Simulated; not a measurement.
All numbers below come from DFT PBE, scalar-relativistic, plane waves, PAW. Cutoff 420 eV, Γ-centred meshes of about 0.25 Å⁻¹ or finer for metals and 0.3 Å⁻¹ for insulators (2π included), Gaussian smearing. No spin polarisation.

These are static total energies at zero pressure.

Two forms of CdF2 were relaxed alike.

1. Space group R-3m (No. 166), trigonal, a = 3.586 Å, c = 25.290 Å. Cd on its first site has 6 F at 2.28 Å; Cd on its second site has 6 F at 2.29 Å; around F on its first site lie 3 Cd at 2.29 Å; around F on its second site lie 3 Cd at 2.28 Å.

2. Space group P-3m1 (No. 164), trigonal, a = 3.553 Å, c = 4.975 Å. Cd is surrounded by 6 F at 2.28 Å; F has 3 Cd at 2.28 Å.

Task: Which form is favoured at zero pressure, and by what margin per atom?

Result: Cell 1 is lower, by 8 meV/atom. Cell 1 has space group R-3m (No. 166), 15.6 Å³/atom and a gap of 3.07 eV on its mesh; cell 2 has the cadmium iodide type, space group P-3m1 (No. 164), 18.1 Å³/atom and a gap of 3.44 eV. Both come from trial cells of a structure search, whose lowest cell (fluorite type, Fm-3m, 13.7 Å³/atom) lies 60 meV/atom below the lower of the two. The part of the Crystallography Open Database at hand lists CdF2 in space group No. 225, which no cell shown has.

Weakly bound directions are ill-defined at this level, which has no dispersion term (R-3m, P-3m1), and this can change margins and order among such cells. Kohn–Sham gaps at this level usually fall short of measured ones. With atoms moved at random, cell 1 came back. Cell 2 had no clear such test and can be a saddle point. Some structure types and database cells were kept out of the candidates from the start, so a known form may be missing.

Time and hardware: 3 of the runs behind this (PBE cell relaxation; inputs of 3 to 6 atoms) took 12 to 80 s of wall time each, on one thread of Intel Xeon at 2.5 GHz (Skylake/Cascade Lake). Launch command: `dft run input.yaml --threads 1 --pin off --max-ram 2560MiB --backend cpu --events-out ev --progress --plain --runs-dir out`. The hosts were shared with other jobs. The program was a development build.
